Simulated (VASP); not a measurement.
# PbSe in VASP: settings compared

Aim: see how the results for PbSe move with the level of theory and the settings. Levels: r2SCAN, r2SCAN+D3(BJ). Tasks: single point.

All numbers are computed with VASP 6.6.1; they aren't measurements. Logs are shortened: lines on timing, memory, paths and dates and some standing lists are left out, and cuts for length are marked.

**What was measured.**

A printed reference work, monograph reports, for a bulk crystal of PbSe: band gap 0.15 eV (direct) at 4.2 K; band gap 0.28 eV (direct) at 300 K.

The runs below are set against these values where they give the same quantity.

### Step 1. The cell of the first run

It takes space group R-3m (No. 166, trigonal). The conventional cell has a = 4.380 Å, b = 4.380 Å, c = 10.649 Å, α = 90.00°, β = 90.00°, γ = 120.00°. Pb (site symmetry -3m) has 6 Se at 3.09 Å within 4.1 Å. Within 4.1 Å of Se (site symmetry -3m) lie 6 Pb at 3.09 Å.

### Step 2. Single point, r2SCAN (equal xy, yz and zx engineering shears of -0.5 %)

File POSCAR:

```
PbSe
1.0
   -0.0154480379      3.0818835560      3.0818835560
    3.0818835560     -0.0154480379      3.0818835560
    3.0818835560      3.0818835560     -0.0154480379
Pb Se
1 1
Direct
    0.0000000000      0.0000000000      0.0000000000
    0.5000000000      0.5000000000      0.5000000000
```

File INCAR.step1:

```
PREC = Accurate
ENCUT = 550
ISMEAR = 0
SIGMA = 0.01
LREAL = False
LASPH = True
NELM = 120
NBANDS = 17
GGA = PE
ALGO = Normal
EDIFF = 1E-5
LWAVE = True
LCHARG = False
GGA_COMPAT = False
```

File INCAR.step2:

```
PREC = Accurate
ENCUT = 550
EDIFF = 1E-6
ISMEAR = 0
SIGMA = 0.01
LREAL = False
LASPH = True
NELM = 120
ALGO = Normal
ISIF = 2
LWAVE = False
LCHARG = False
METAGGA = R2SCAN
LMIXTAU = True
NBANDS = 17
ISTART = 1
GGA_COMPAT = False
```

File KPOINTS:

```
Automatic mesh
0
Gamma
  6 6 6
```

Potentials or basis: VASP PAW PBE potentials, release 64 (Pb_d, Se).

Launch:

```
$ cat potpaw_PBE.64/Pb_d/POTCAR potpaw_PBE.64/Se/POTCAR > POTCAR
$ cp INCAR.step1 INCAR
$ mpirun -np 1 vasp_std > vasp.out
$ cp INCAR.step2 INCAR
$ mpirun -np 1 vasp_std > vasp.out
```

OUTCAR:

```text
PREC = Accurate
   ENCUT = 550
   EDIFF = 1E-6
   ISMEAR = 0
   LREAL = False
   LASPH = True
   NELM = 120
   ISIF = 2
   METAGGA = R2SCAN
   ISTART = 1

 ion  position               nearest neighbor table
   1  0.000  0.000  0.000-   2 3.09   2 3.09   2 3.09   2 3.09   2 3.09   2 3.09
   2  0.500  0.500  0.500-   1 3.09   1 3.09   1 3.09   1 3.09   1 3.09   1 3.09

  LATTYP: Found a trigonal (rhomboedric) cell.
 ALAT       =     4.3584688994
 COS(alpha) =     0.4949812503

  Lattice vectors:

 A1 = (  -0.0154480379,   3.0818835560,   3.0818835560)
 A2 = (   3.0818835560,  -0.0154480379,   3.0818835560)
 A3 = (   3.0818835560,   3.0818835560,  -0.0154480379)

Analysis of symmetry for initial positions (statically):
=====================================================================
 Subroutine PRICEL returns:
 Original cell was already a primitive cell.

 Routine SETGRP: Setting up the symmetry group for a
 trigonal (rhombohedral) supercell.

 Subroutine GETGRP returns: Found 12 space group operations
 (whereof 12 operations were pure point group operations)
 out of a pool of 12 trial point group operations.

The static configuration has the point symmetry D_3d.

Analysis of symmetry for dynamics (positions and initial velocities):
=====================================================================
 Subroutine PRICEL returns:
 Original cell was already a primitive cell.

 Routine SETGRP: Setting up the symmetry group for a
 trigonal (rhombohedral) supercell.

 Subroutine GETGRP returns: Found 12 space group operations
 (whereof 12 operations were pure point group operations)
 out of a pool of 12 trial point group operations.

The dynamic configuration has the point symmetry D_3d.

 Subroutine INISYM returns: Found 12 space group operations
 (whereof 12 operations are pure point group operations),
 and found     1 'primitive' translations

----------------------------------------------------------------------------------------

                                     Primitive cell

  volume of cell :      58.9837

  direct lattice vectors                    reciprocal lattice vectors
    -0.015448038  3.081883556  3.081883556    -0.161023676  0.161834878  0.161834878
     3.081883556 -0.015448038  3.081883556     0.161834878 -0.161023676  0.161834878
     3.081883556  3.081883556 -0.015448038     0.161834878  0.161834878 -0.161023676

  length of vectors
     4.358468899  4.358468899  4.358468899     0.279838667  0.279838667  0.279838667

[... 79 lines left out ...]
   NELM   =    120;   NELMIN=  2; NELMDL=  0     # of ELM steps
   EDIFF  = 0.1E-05   stopping-criterion for ELM
   LREAL  =      F    real-space projection
   EDIFFG = 0.1E-04   stopping-criterion for IOM
   NSW    =      0    number of steps for IOM
   IBRION =     -1    ionic relax: 0-MD 1-quasi-New 2-CG
   NFREE  =      0    steps in history (QN), initial steepest desc. (CG)
   ISIF   =      2    stress and relaxation
   ISYM   =      2    0-nonsym 1-usesym 2-fastsym
   POTIM  = 0.5000    time-step for ionic-motion
   TEBEG  =    0.0;   TEEND  =   0.0 temperature during run
   PSTRESS=    0.0 pullay stress
   NELECT =      20.0000    total number of electrons
   NUPDOWN=      -1.0000    fix difference up-down
   EMIN   =  10.00;   EMAX   =-10.00  energy-range for DOS
   EFERMI =   0.00;   METHOD = LEGACY
   ISMEAR =     0;   SIGMA  =   0.01  broadening in eV -4-tet -1-fermi 0-gaus
   EFERMI_NEDOS =   21; number of points for ismear=-14 and -15
   IALGO  =     38    algorithm
   IMIX   =      4    mixing-type and parameters
     AMIX     =   0.40;   BMIX     =  1.00
     AMIX_MAG =   1.60;   BMIX_MAG =  1.00
  volume/ion in A,a.u.               =      29.49       199.02
  Fermi-wavevector in a.u.,A,eV,Ry     =   1.141583  2.157279 17.731278  1.303212
  Thomas-Fermi vector in A             =   2.278283
   LORBIT       =      0    0 simple, 1 ext, 2 COOP (PROOUT), +10 PAW based schemes
   METAGGA = R2SCAN    functional components
   LHFCALC =     F    Hartree Fock is set to
   AEXX    =    0.0000 exact exchange contribution
   IVDW    =     0    specifies the selected vdW correction
   LEPSILON=     F    determine dielectric tensor
   LRPA    =     F    only Hartree local field effects (RPA)
 non-spin polarized calculation
 Gauss-broadening in eV      SIGMA  =   0.01
  energy-cutoff  :      550.00
  volume of cell :       58.98
 maximum number of plane-waves:      1765
 NGX is ok and might be reduce to    36

 number of electron      20.0000002 magnetization

 Free energy of the ion-electron system (eV)
  ---------------------------------------------------
  ext. energy  EPLUGINS =         0.00000000
  ---------------------------------------------------
  free energy    TOTEN  =       -71.94102879 eV

  energy without entropy =      -71.94102879  energy(sigma->0) =      -71.94102879

 E-fermi :   4.6701     XC(G=0):  -9.9293

 val. band max:        4.5542990930   @ k =   0.5000   0.0000   0.0000
 cond. band min:       5.1795101861   @ k =   0.5000   0.5000   0.5000
 fundamental gap:      0.6252110930
 Fermi energy:         4.6701226231

 k-point     1 :       0.0000    0.0000    0.0000
  band No.  band energies     occupation
      1     -12.8555      2.00000
      2     -12.8551      2.00000
      3     -12.8551      2.00000
      4     -12.8498      2.00000
      5     -12.8498      2.00000
      6      -9.3381      2.00000
[... 457 lines left out ...]
      4     -12.8296      2.00000
      5     -12.8150      2.00000
      6      -7.9280      2.00000
[... 9 lines left out ...]
     16      16.7661      0.00000
     17      17.7495      0.00000

 [... further k-points ...]

------------------------ aborting loop because EDIFF is reached ----------------------------------------

  FORCE on cell =-STRESS in cart. coord.  units (eV):
  Direction    XX          YY          ZZ          XY          YZ          ZX
  --------------------------------------------------------------------------------------
  -------------------------------------------------------------------------------------
  Total       -0.0180663     -0.0180663     -0.0180663      0.0335494      0.0335494      0.0335494
  in kB       -0.4907364     -0.4907364     -0.4907364      0.9113041      0.9113041      0.9113041
  external PRESSURE =      -0.4907364 kB  Pullay stress =       0.0000000 kB

 VOLUME and BASIS-vectors are now :
 -----------------------------------------------------------------------------
  energy-cutoff  :      550.00
  volume of cell :       58.98
      direct lattice vectors                 reciprocal lattice vectors
    -0.015448038  3.081883556  3.081883556    -0.161023676  0.161834878  0.161834878
     3.081883556 -0.015448038  3.081883556     0.161834878 -0.161023676  0.161834878
     3.081883556  3.081883556 -0.015448038     0.161834878  0.161834878 -0.161023676

 POSITION                                       TOTAL-FORCE (eV/Angst)
 -----------------------------------------------------------------------------------
      0.00000      0.00000      0.00000         0.000000     -0.000000     -0.000000
      3.07416      3.07416      3.07416        -0.000000      0.000000      0.000000
 -----------------------------------------------------------------------------------
    total drift:                                0.000000      0.000000      0.000000

  FREE ENERGIE OF THE ION-ELECTRON SYSTEM (eV)
  ---------------------------------------------------
  free  energy   TOTEN  =       -71.9410287889 eV

  energy  without entropy=      -71.9410287889  energy(sigma->0) =      -71.94102879
```

OSZICAR.step1:

```text
N       E                     dE             d eps       ncg     rms          rms(c)
DAV:   1     0.158088967234E+03    0.15809E+03   -0.98860E+03  1088   0.125E+03
DAV:   2     0.399334993389E+01   -0.15410E+03   -0.14872E+03  1140   0.308E+02
DAV:   3    -0.819230607081E+01   -0.12186E+02   -0.12101E+02  1359   0.922E+01
DAV:   4    -0.849437507965E+01   -0.30207E+00   -0.30175E+00  1309   0.160E+01
DAV:   5    -0.850409666544E+01   -0.97216E-02   -0.97212E-02  1595   0.288E+00    0.273E+00
DAV:   6    -0.819877747318E+01    0.30532E+00   -0.77288E-01  1598   0.580E+00    0.151E+00
DAV:   7    -0.819455046661E+01    0.42270E-02   -0.12307E-01  1297   0.166E+00    0.848E-01
DAV:   8    -0.819814399611E+01   -0.35935E-02   -0.13838E-02  1269   0.125E+00    0.185E-01
DAV:   9    -0.819761738374E+01    0.52661E-03   -0.29764E-03  1690   0.509E-01    0.553E-02
DAV:  10    -0.819769839066E+01   -0.81007E-04   -0.23509E-04  1214   0.865E-02    0.200E-02
DAV:  11    -0.819770487331E+01   -0.64827E-05   -0.58659E-05  1416   0.765E-02
   1 F= -.81977049E+01 E0= -.81977049E+01  d E =-.913166E-27
```

Wall time 1.7 min (1 thread of Intel Xeon (Emerald Rapids), shared host); peak memory 0.23 GiB.

What came out:

```yaml
Free_energy: -71.9410 eV
Pressure: 0.0 GPa
Band_gap_on_the_k_mesh: 0.63 eV (least direct gap 0.67 eV)
```

Caveat: the cell differs from its parent crystal (equal xy, yz and zx engineering shears of -0.5 %); the PAW data sets were made with another functional, which shifts forces and pressure a little; spin-orbit coupling is left out, which moves the levels of the heavy elements. A k mesh can miss the band edges.

### Step 3. Single point, r2SCAN

This run uses another cell than the first one, of 29.05 Å³/atom.

File POSCAR:

```
PbSe
1.0
    0.0000000000      3.0741595371      3.0741595371
    3.0741595371      0.0000000000      3.0741595371
    3.0741595371      3.0741595371      0.0000000000
Pb Se
1 1
Direct
    0.0000000000      0.0000000000      0.0000000000
    0.5000000000      0.5000000000      0.5000000000
```

File INCAR.step1:

```
ALGO = Normal
EDIFF = 1E-5
ENCUT = 550
GGA = PE
GGA_COMPAT = F
ISMEAR = 0
LASPH = T
LCHARG = F
LREAL = F
LWAVE = T
NBANDS = 17
NELM = 120
PREC = Accurate
SIGMA = 0.01
```

File INCAR.step2:

```
ALGO = Normal
EDIFF = 1E-6
ENCUT = 550
GGA_COMPAT = F
ISIF = 2
ISMEAR = 0
ISTART = 1
LASPH = T
LCHARG = T
LELF = T
LMIXTAU = T
LREAL = F
LVHAR = T
LWAVE = F
METAGGA = R2SCAN
NBANDS = 17
NELM = 120
PREC = Accurate
SIGMA = 0.01
```

File KPOINTS:

```
k-points
0
Gamma
  6 6 6
```

Potentials or basis: VASP PAW PBE potentials, release 64 (Pb_d, Se).

Launch:

```
$ cat potpaw_PBE.64/Pb_d/POTCAR potpaw_PBE.64/Se/POTCAR > POTCAR
$ cp INCAR.step1 INCAR
$ mpirun -np 1 vasp_std > vasp.out
$ cp INCAR.step2 INCAR
$ mpirun -np 1 vasp_std > vasp.out
```

It took 93 s on 1 thread of AMD EPYC (Zen 3), shared host; peak memory 0.18 GiB.

The run converged. Its results:

| Property | Result |
| --- | --- |
| Free energy | -71.9392 eV |
| Pressure | 0.8 GPa |
| Band gap on the k mesh | 0.62 eV |

Levels at points of the mesh, in eV from the valence-band top:
```
           k point  band 7  band 8  band 9  band 10  band 11  band 12  band 13  band 14
(0.00, 0.00, 0.00)   -6.37   -1.96   -1.96    -1.96     5.02     5.02     5.02     7.00
(0.50, 0.00, 0.00)   -8.98   -1.55   -1.55     0.00     0.62     1.96     1.96     9.08
(0.50, 0.50, 0.00)   -7.52   -5.03   -3.30    -3.30     4.09     5.95     5.95     6.43
```

Caveat: the PAW data sets were made with another functional, which shifts forces and pressure a little; spin-orbit coupling is left out, which moves the levels of the heavy elements.

### Step 4. Single point, r2SCAN+D3(BJ)

File POSCAR:

```
PbSe
1.0
    0.0000000000      3.0896075749      3.0896075749
    3.0896075749      0.0000000000      3.0896075749
    3.0896075749      3.0896075749      0.0000000000
Pb Se
1 1
Direct
    0.0000000000      0.0000000000      0.0000000000
    0.5000000000      0.5000000000      0.5000000000
```

File INCAR.step1:

```
SYSTEM = PbSe
PREC     = Accurate       ! precision mode
ENCUT    = 550            ! plane-wave cutoff, eV
ISMEAR   = 1              ! smearing method
SIGMA    = 0.025          ! smearing width, eV
LREAL    = .FALSE.        ! projectors in reciprocal space
LASPH    = .TRUE.         ! aspherical terms in the spheres
NELM     = 120            ! most SCF steps
NBANDS   = 17             ! bands
GGA      = PE             ! functional
ALGO     = Normal         ! electronic algorithm
EDIFF    = 1E-5           ! SCF threshold, eV
LWAVE    = .TRUE.         ! write WAVECAR
LCHARG   = .FALSE.        ! write CHGCAR
GGA_COMPAT= .FALSE.
```

File INCAR.step2:

```
SYSTEM = PbSe
PREC     = Accurate       ! precision mode
ENCUT    = 550            ! plane-wave cutoff, eV
EDIFF    = 1E-6           ! SCF threshold, eV
ISMEAR   = 1              ! smearing method
SIGMA    = 0.025          ! smearing width, eV
LREAL    = .FALSE.        ! projectors in reciprocal space
LASPH    = .TRUE.         ! aspherical terms in the spheres
NELM     = 120            ! most SCF steps
ALGO     = Normal         ! electronic algorithm
ISIF     = 2              ! what is computed and relaxed
LWAVE    = .FALSE.        ! write WAVECAR
LCHARG   = .FALSE.        ! write CHGCAR
METAGGA  = R2SCAN         ! meta-GGA
LMIXTAU  = .TRUE.       
IVDW     = 12             ! dispersion correction
VDW_S6   = 1.0          
VDW_S8   = 0.78981345   
VDW_A1   = 0.49484001   
VDW_A2   = 5.73083694   
NBANDS   = 17             ! bands
ISTART   = 1            
GGA_COMPAT= .FALSE.
```

File KPOINTS:

```
regular mesh
0
G
  6 6 6
  0 0 0
```

Launch:

```
$ cat potpaw_PBE.64/Pb_d/POTCAR potpaw_PBE.64/Se/POTCAR > POTCAR
$ cp INCAR.step1 INCAR
$ mpirun -np 1 vasp_std > vasp.out
$ cp INCAR.step2 INCAR
$ mpirun -np 1 vasp_std > vasp.out
```

It took 66 s on 1 thread of Intel Xeon 8481C, shared host; peak memory 0.22 GiB.

The run converged. Its results:

```
Free energy                : -72.2783 eV
Pressure                   : -1.0 GPa
Band gap on the k mesh     : 0.67 eV
Dispersion energy per atom : -0.169 eV
```

Levels at points of the mesh, in eV from the valence-band top:
```tsv
k point	band 6	band 7	band 8	band 9	band 10	band 11	band 12	band 13	band 14	band 15
(0.00, 0.00, 0.00)	-13.88	-6.38	-1.87	-1.87	-1.87	5.00	5.00	5.00	7.04	7.04
(0.50, 0.00, 0.00)	-12.85	-8.88	-1.47	-1.47	0.00	0.67	2.00	2.00	9.07	10.63
(0.50, 0.50, 0.00)	-12.49	-7.48	-4.89	-3.19	-3.19	4.16	5.91	5.91	6.37	11.79
```

Caveat: the PAW data sets were made with another functional, which shifts forces and pressure a little; spin-orbit coupling is left out, which moves the levels of the heavy elements.

### Step 5. Single point, r2SCAN (0.01, 0.01] A)

Edit POSCAR of step 4 so:

```diff
@@ -8,3 +8,3 @@
 Direct
-    0.0000000000      0.0000000000      0.0000000000
+    0.0016183285      0.0016183285      0.0016183285
     0.5000000000      0.5000000000      0.5000000000
```

File INCAR.step1:

```
SYSTEM = PbSe
ALGO = Normal ; EDIFF = 1E-5
ENCUT = 550 ; GGA = PE
GGA_COMPAT = .FALSE. ; ISMEAR = 0
LASPH = .TRUE. ; LCHARG = .FALSE.
LREAL = .FALSE. ; LWAVE = .TRUE.
NBANDS = 17 ; NELM = 120
PREC = Accurate ; SIGMA = 0.01
```

File INCAR.step2:

```
SYSTEM = PbSe
ALGO = Normal ; EDIFF = 1E-6
ENCUT = 550 ; GGA_COMPAT = .FALSE.
ISIF = 2 ; ISMEAR = 0
ISTART = 1 ; LASPH = .TRUE.
LCHARG = .TRUE. ; LELF = .TRUE.
LMIXTAU = .TRUE. ; LREAL = .FALSE.
LVHAR = .TRUE. ; LWAVE = .FALSE.
METAGGA = R2SCAN ; NBANDS = 17
NELM = 120 ; PREC = Accurate
SIGMA = 0.01
```

File KPOINTS:

```
k-points
0
G
  6 6 6
  0 0 0
```

Launch:

```
$ cat potpaw_PBE.64/Pb_d/POTCAR potpaw_PBE.64/Se/POTCAR > POTCAR
$ cp INCAR.step1 INCAR
$ mpirun -np 1 vasp_std > vasp.out
$ cp INCAR.step2 INCAR
$ mpirun -np 1 vasp_std > vasp.out
```

It took 2.1 min on 1 thread of Intel Xeon 8481C, shared host; peak memory 0.23 GiB.

Results (log left out):

| Quantity | Value |
| --- | --- |
| Free energy | -71.9413 eV |
| Pressure | 0.0 GPa |
| Band gap on the k mesh | 0.68 eV |

Levels at points of the mesh, in eV from the valence-band top:
```tsv
k point	band 6	band 7	band 8	band 9	band 10	band 11	band 12	band 13	band 14	band 15
(0.00, 0.00, 0.00)	-13.88	-6.38	-1.87	-1.87	-1.87	5.00	5.00	5.00	7.04	7.04
(0.50, 0.00, 0.00)	-12.85	-8.88	-1.47	-1.47	0.00	0.67	2.00	2.00	9.07	10.63
(0.50, 0.50, 0.50)	-12.85	-8.88	-1.47	-1.47	0.00	0.68	2.00	2.00	9.07	10.63
(0.50, 0.50, 0.00)	-12.49	-7.48	-4.89	-3.19	-3.19	4.16	5.91	5.91	6.37	11.79
```

Caveat: the cell differs from its parent crystal (0.01, 0.01] A); the PAW data sets were made with another functional, which shifts forces and pressure a little; spin-orbit coupling is left out, which moves the levels of the heavy elements.

### Step 6. Summary

```csv
level,cell,smearing,gap on the mesh (eV),pressure (GPa)
r2SCAN,"a = 4.358 Å, angles 60.3°, 2 atoms, atomic positions A",gaussian 0.01 eV,0.63,0.0
r2SCAN,"a = 4.348 Å, angles 60.0°, 2 atoms, atomic positions A",gaussian 0.01 eV,0.62,0.8
r2SCAN+D3(BJ),"a = 4.369 Å, angles 60.0°, 2 atoms, atomic positions A",methfessel-paxton 0.025 eV,0.67,-1.0
r2SCAN,"a = 4.369 Å, angles 60.0°, 2 atoms, atomic positions B",gaussian 0.01 eV,0.68,0.0
```

Alike in all rows: task single point; potentials or basis VASP PAW PBE potentials, release 64 (Pb_d, Se); no spin polarisation; k mesh 6 × 6 × 6; cutoff (eV) 550.

Caveats: the PAW data sets were made with another functional, which shifts forces and pressure a little; spin-orbit coupling is left out, which moves the levels of the heavy elements.

Absolute energies hang on the potentials; compare differences alone.

### Step 7. Comparison with measurements

Step 3. Measured gap of PbSe: 0.15 eV (direct; 4.2 K; a printed reference work, monograph). This calculation gives 0.62 eV (+0.47 eV). 2 values of this kind are on record (0.15 to 0.28 eV); this one was drawn at random. Spin-orbit coupling on Pb, Se is left out. The value is that of r2SCAN on a finite k mesh, which can miss the band edges, without temperature or zero-point motion.

Step 4. Against the measured gap of PbSe, 0.28 eV (direct; 300 K; a printed reference work, monograph), the calculated 0.67 eV is off by +0.39 eV. 2 values of this kind are on record (0.15 to 0.28 eV); this one was drawn at random. Spin-orbit coupling on Pb, Se is left out. The value is that of r2SCAN+D3(BJ) on a finite k mesh, which can miss the band edges, without temperature or zero-point motion.
